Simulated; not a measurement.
An input:

```yaml
crystal:
  lattice:
    - [2.4583936733, 0.0, 0.0]
    - [-1.2291968366, 2.1290313736, 0.0]
    - [0.0, 0.0, 3.9606917934]
  atoms:
    - { symbol: Co, position: [0.3333333333, 0.6666666667, 0.25] }
    - { symbol: Co, position: [0.6666666667, 0.3333333333, 0.75] }
hamiltonian:
  xc: pbe
  pseudopotentials:
    kind: paw
    paw:
      Co: "pseudopotentials/Co.paw"
basis:
  ecutwfc: 600
  fft_grid_basis: typed
kpoints:
  mp_grid: { grid: [15, 15, 8], shift: [0, 0, 0] }
magnetization:
  spin_polarized: false
scf:
  occupations: { method: fermi_dirac, width: 0.1 }
  lower_state_search: "off"
output:
  stress: true
```

Terminal output

```
Engine: dft, x86_64-unknown-linux-gnu
Pseudopotentials: kind: paw
Pseudopotential: Co, paw, valence charge 17, recommended cutoff 420 eV (normal) 
Functional definition: PBE
  parameter kappa = 0.804
  parameter beta = 0.06672455060314922
  exchange = pbe_x(kappa = kappa, mu = beta*pi^2/3)
  correlation = pbe_c(beta = beta)
Crystal: 2 atoms, lattice volume = 20.730 Å³
Basis set: ecut = 600 eV, 687 PW (Γ)
Bands: 21, of which v1, the nominal top of the filled ones, is band 17 counted from 1 (16 counted from 0)
Symmetry: 24 space group operations
Space group: P63/mmc (ITA 194), of the structure as read, at distance tolerance 2.7e-5 Å
k-points: 135 of 1800
Non-local potential: Co, projectors of the file, l = 0: 3, l = 1: 2, l = 2: 3, l = 3: 1
PAW form: soft (Blöchl's): semilocal exchange-correlation on the pseudo side does not see the compensation charge
PAW one-centre angular grid: Co, 590 points (default); XC on 64 Gauss nodes
Initial density: superposition of atomic densities (neutral atoms: chi_scale 0, normalization atom), corrected by the library's trained network
Initial wavefunctions: pseudopotential atomic-orbital guess
Functional: x = pbe(κ = 0.804, μ = 0.2195149727645171), c = pbe(β = 0.06672455060314922)
SCF iter   1: F=—  HF=-10251.964131 eV  |F-HF|=—  |Δ(HF+E_count)|=         —  Δρ=4.90e-3  dr2=1.08e-3  ethr=1.77e-3  ⟨swp⟩=4.8  Hψ=10582  notcnv=0
SCF iter   2: F=—  HF=-10251.964952 eV  |F-HF|=—  |Δ(HF+E_count)|=   8.21e-4  Δρ=2.59e-3  dr2=2.58e-4  ethr=3.17e-6  ⟨swp⟩=2.4  Hψ=6421  notcnv=0
SCF iter   3: F=—  HF=-10251.965152 eV  |F-HF|=—  |Δ(HF+E_count)|=   2.00e-4  Δρ=6.47e-4  dr2=3.55e-5  ethr=7.60e-7  ⟨swp⟩=2.3  Hψ=3732  notcnv=0
SCF iter   4: F=—  HF=-10251.965153 eV  |F-HF|=—  |Δ(HF+E_count)|=   1.47e-6  Δρ=9.23e-5  dr2=5.19e-7  ethr=1.04e-7  ⟨swp⟩=2.0  Hψ=3920  notcnv=0
iter 5 did not close the SCF: its close was put off for the readings that it lacked (scf_convergence_deferred on its scf_iter line)
SCF iter   5: F=-10251.965153 eV  HF=-10251.965153 eV  |F-HF|=9.15e-8  |Δ(HF+E_count)|=   3.51e-7  Δρ=4.67e-5  dr2=9.85e-8  ethr=1.53e-9  ⟨swp⟩=2.6  Hψ=5379  notcnv=0
SCF iter   6: F=-10251.965153 eV  HF=-10251.965153 eV  |F-HF|=3.09e-9  |Δ(HF+E_count)|=   3.58e-8  Δρ=7.05e-6  dr2=2.71e-9  ethr=2.90e-10  ⟨swp⟩=2.9  Hψ=10585  notcnv=0
SCF 1 converged in 6 iterations: F = -10251.965153 eV  dr2 = 2.71e-9
SCF converged after 6 iterations
Free energy (F): -10251.965153 eV
Harris-Foulkes:  -10251.965153 eV  (|F-HF|=3.09e-9)
Internal energy: -10251.789202 eV  (E = F + TS)
E sigma→0 (E₀):  -10251.877177 eV
Entropy (-TS):   -0.175952 eV (-87.976 meV/atom)
Fermi energy:    19.696139 eV
--- Per-component energies (eV) ---
  E_band       = -455.673363
  E_kinetic    = 910.911667
  E_local      = -5531.861360  (includes V_loc(G=0)·N_el)
  E_nonlocal   = 906.115828
  E_hartree    = 2323.586744
  E_xc         = -319.194088
  E_vxc        = -411.998492  (∫ρ·V_xc dr)
  E_paw        = -3029.038543  (= ΣΔE_a)
  E_vpaw       = -976.017124  (= ΣTr[D̂ρ^β])
  E_aug_tail   = 0.000067  (compensation charges beyond the density's cutoff)
  E_ewald      = -5512.309516
  E_smearing   = -0.175952  (= −TS)
  E_closure    = 0.000000  (closes the sum)
  Σ components = -10251.965153   (vs F -10251.965153, Δ=0.00e0)
--- Stress (GPa, compression-positive) ---
       -0.140374      -0.000000       0.000000
        0.000000      -0.140374      -0.000000
        0.000000      -0.000000      -0.157941
  P = ⅓ Tr σ = -0.1462 GPa (-1.462 kbar)
```

Launched by

```sh
dft run input.yaml --threads 1 --pin off --max-ram 3584MiB --backend cpu --events-out ev --progress --plain --runs-dir out
```

On 1 thread of Intel(R) Xeon(R) Platinum 8259CL CPU @ 2.50GHz (Skylake/Cascade Lake) (shared host) this took about 7 s of wall time and 7.1 s of CPU time.
